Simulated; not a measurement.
**Equation of state of vanadium, bcc**

Computed with an electronic-structure code, DFT, BLYP, plane waves (420 eV) with PAW, scalar-relativistic. The PAW files were generated under PBE, with cores re-solved for the functional.

The cell is scaled uniformly from the relaxed one, with fractional coordinates and shape fixed. Energies are extrapolated to zero smearing, pressures are those at the given smearing. Magnetic state: non-magnetic.

```tsv
V (Å³/atom)	E − E₀ (meV/atom)	P (GPa)
12.177	129.0	27.75
12.730	53.3	16.67
13.284	12.3	7.56
13.837	0.0	0.07
14.391	11.1	-6.08
14.944	41.5	-11.12
15.498	87.7	-15.23
```

Task: Fit a third-order Birch-Murnaghan equation.

Result: V₀ = 13.83 Å³/atom, B₀ = 169 GPa, B₀′ = 3.9.

Timing: 7 timed runs behind this (BLYP equation of state) needed 3.3 to 4.3 s of wall time each (median 3.6 s), on 4 threads (processor not recorded). The program was a development build.
